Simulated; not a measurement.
Rb2O built on the antifluorite prototype at its r2SCAN geometry, run in a PAW code at 4 levels of theory. No magnetic order and no zero-point or thermal motion.

The PBE+SOC input:
```yaml
crystal:
  lattice:
    - [0.0, 3.3746737284, 3.3746737284]
    - [3.3746737284, 0.0, 3.3746737284]
    - [3.3746737284, 3.3746737284, 0.0]
  atoms:
    - { symbol: O, position: [0.0, 0.0, 0.0] }
    - { symbol: Rb, position: [0.25, 0.25, 0.25] }
    - { symbol: Rb, position: [0.75, 0.75, 0.75] }
kpoints:
  mp_grid: { grid: [6, 6, 6] }
  band_path:
    path:
      - [0.0, 0.0, 0.0]
      - [0.5, 0.0, 0.5]
      - [0.625, 0.25, 0.625]
      - [0.375, 0.375, 0.75]
      - [0.5, 0.5, 0.5]
      - [0.5, 0.25, 0.75]
    npoints: 1
hamiltonian:
  xc: pbe
scf:
  occupations: { method: fixed }
  n_extra_bands: 8
magnetization:
  noncollinear: true
  spin_orbit: true
output:
  forces: true
  stress: true
  eigenvalues: true
```

Main results, then, where recorded, the levels near the gap in eV from the Fermi energy (columns number the bands from 0), one row a point of the path (Γ, X, U, K, L, W):
```
Crystal: 3 atoms, lattice volume = 76.864 Å³
Symmetry: 48 space group operations + 48 with time reversal
Magnetic group: BNS 225.117 (UNI 1619)
```
```
Basis set: ecut = 420 eV, 1459 PW (Γ)
k-points: 16 of 216
SCF converged after 9 iterations
Free energy (F): -7103.361270 eV
Fermi energy:    5.935736 eV
--- Stress (GPa, compression-positive) ---
        1.354227       0.000000       0.000000
        0.000000       1.354227       0.000000
        0.000000       0.000000       1.354227
  P = ⅓ Tr σ = 1.3542 GPa (13.542 kbar)
```
```tsv
band_16	band_17	band_18	band_19	band_20	band_21	band_22	band_23	band_24	band_25	band_26	band_27	band_28	band_29
-9.920	-9.920	-0.691	-0.691	-0.658	-0.658	-0.658	-0.658	1.479	1.479	4.495	4.495	4.495	4.495
-9.736	-9.736	-0.780	-0.780	-0.017	-0.017	0.000	0.000	2.704	2.704	5.401	5.401	5.553	5.553
-9.854	-9.854	-0.513	-0.513	-0.121	-0.121	-0.093	-0.093	2.937	2.937	5.451	5.451	5.772	5.772
-9.854	-9.854	-0.513	-0.513	-0.121	-0.121	-0.093	-0.093	2.937	2.937	5.451	5.451	5.772	5.772
-10.343	-10.343	-0.332	-0.332	-0.296	-0.296	-0.259	-0.259	3.478	3.478	5.874	5.874	5.961	5.961
-9.859	-9.859	-0.336	-0.336	-0.320	-0.320	-0.050	-0.050	3.041	3.041	5.403	5.403	5.415	5.415
```

With PBE+SOC the valence top lies at X and the conduction bottom at Γ, 1.48 eV higher; the smallest vertical gap, at Γ, is 2.14 eV.

Q: In the first input these blocks are replaced (the band path and keys that only write files left aside):
```yaml
hamiltonian:
  xc: r2scan
scf:
  occupations: { method: fixed }
  n_extra_bands: 4
```
(magnetization left out)
What comes out?

A:
```
Basis set: ecut = 500 eV, 1917 PW (Γ)
k-points: 16 of 216
SCF converged after 7 iterations
Free energy (F): -7125.154586 eV
Fermi energy:    5.706002 eV
--- Stress (GPa, compression-positive) ---
       -0.009350       0.000000       0.000000
        0.000000      -0.009350       0.000000
        0.000000       0.000000      -0.009350
  P = ⅓ Tr σ = -0.0094 GPa (-0.094 kbar)
```
```tsv
band_8	band_9	band_10	band_11	band_12	band_13	band_14
-10.632	-0.653	-0.653	-0.653	1.821	4.981	4.981
-10.314	-0.721	0.000	0.000	2.886	5.952	6.107
-10.357	-0.474	-0.102	-0.085	3.101	6.032	6.341
-10.357	-0.474	-0.102	-0.085	3.101	6.032	6.341
-10.981	-0.298	-0.271	-0.271	3.631	6.388	6.388
-10.383	-0.300	-0.300	-0.039	3.189	5.978	5.978
```
r2SCAN gives an indirect gap of 1.82 eV, from X to Γ; the least direct gap is 2.47 eV at Γ. The mean stress is close to zero (-0.01 GPa).

HSE06. Against the first input these blocks differ (the band path and keys that only write files left aside):
```yaml
kpoints:
  mp_grid: { grid: [4, 4, 4] }
hamiltonian:
  xc: hse06
scf:
  occupations: { method: fixed }
  n_extra_bands: 4
```
(magnetization left out)

```
Basis set: ecut = 420 eV, 1459 PW (Γ)
k-points: 8 of 64
Exchange kernel: α = 0.2500, screened, ω = 0.2079 Å⁻¹, Wigner–Seitz truncation, v(0) = 1042.3024 eV·Å³, q-mesh 4×4×4
hybrid outer 1: dexx = +7.628e-3 eV, tail = 1.44e-5 eV
hybrid outer 2: dexx = +1.472e-7 eV, tail = 1.92e-9 eV, Δε = 2.36e-3 eV
hybrid SCF converged: 2 outer / 10 inner (+4 warm-up)
Free energy (F): -7106.860454 eV
Fermi energy:    5.036675 eV
--- Stress (GPa, compression-positive) ---
        0.293112       0.000000       0.000000
        0.000000       0.293112       0.000000
        0.000000       0.000000       0.293112
  P = ⅓ Tr σ = 0.2931 GPa (2.931 kbar)
```
```tsv
band_8	band_9	band_10	band_11	band_12	band_13	band_14
-10.705	-0.674	-0.674	-0.674	2.681	5.883	5.883
-10.367	-0.774	0.000	0.000	3.921	6.834	6.994
-10.413	-0.512	-0.110	-0.090	4.155	6.883	7.217
-10.413	-0.512	-0.110	-0.090	4.155	6.883	7.217
-11.068	-0.313	-0.286	-0.286	4.717	7.324	7.324
-10.440	-0.325	-0.325	-0.035	4.248	6.842	6.842
```

The HSE06 gap is indirect, 2.68 eV (X to Γ), below the direct gap of 3.36 eV at Γ. The mean stress, +0.3 GPa, is small, and the program warns that its thresholds are loose for a hybrid's stress.

HSE06+SOC. Against the first input these blocks differ (the band path and keys that only write files left aside):
```yaml
kpoints:
  mp_grid: { grid: [4, 4, 4] }
hamiltonian:
  xc: hse06
output:
  eigenvalues: true
```

```
Basis set: ecut = 420 eV, 1459 PW (Γ)
k-points: 8 of 64
Exchange kernel: α = 0.2500, screened, ω = 0.2079 Å⁻¹, Wigner–Seitz truncation, v(0) = 1042.3024 eV·Å³, q-mesh 4×4×4
hybrid outer 1: dexx = +7.381e-3 eV, tail = 8.25e-6 eV
hybrid outer 2: dexx = +9.940e-8 eV, tail = 7.19e-8 eV, Δε = 1.83e-3 eV
hybrid SCF converged: 2 outer / 11 inner (+8 warm-up)
Free energy (F): -7105.210213 eV
Fermi energy:    5.042797 eV
```
```tsv
band_16	band_17	band_18	band_19	band_20	band_21	band_22	band_23	band_24	band_25	band_26	band_27	band_28	band_29
-10.402	-10.402	-0.711	-0.711	-0.665	-0.665	-0.665	-0.665	2.675	2.675	5.877	5.877	5.877	5.877
-10.205	-10.205	-0.780	-0.780	-0.012	-0.012	0.000	0.000	3.915	3.915	6.828	6.828	6.988	6.988
-10.328	-10.328	-0.519	-0.519	-0.117	-0.117	-0.095	-0.095	4.148	4.148	6.877	6.877	7.211	7.211
-10.328	-10.328	-0.519	-0.519	-0.117	-0.117	-0.095	-0.095	4.148	4.148	6.877	6.877	7.211	7.211
-10.849	-10.849	-0.327	-0.327	-0.312	-0.312	-0.266	-0.266	4.710	4.710	7.257	7.257	7.341	7.341
-10.334	-10.334	-0.344	-0.344	-0.319	-0.319	-0.041	-0.041	4.241	4.241	6.831	6.831	6.841	6.841
```

HSE06+SOC gives an indirect gap of 2.68 eV, from X to Γ; the least direct gap is 3.34 eV at Γ.

The hybrids run on coarser meshes, which limits their stresses and small splittings of levels.

Totals of different functionals, or with and without spin-orbit coupling, can't be compared.

Only the levels marked +SOC include spin-orbit coupling.

The meshes of the hybrids are coarse, so their gaps aren't converged to the digits shown.

Cost: 7 timed runs behind this (inputs of 3 atoms) took 3.2 s to 2.6 min of wall time each (median 9.9 s), on 2 threads (processor not recorded). Among them: PBE band structure, 3.2 s; r2SCAN single point, 5 s; PBE relaxation, 9.9 s; r2SCAN relaxation, 11 s; HSE06 single point, 43 s. This isn't a like-for-like benchmark. The program was a development build.
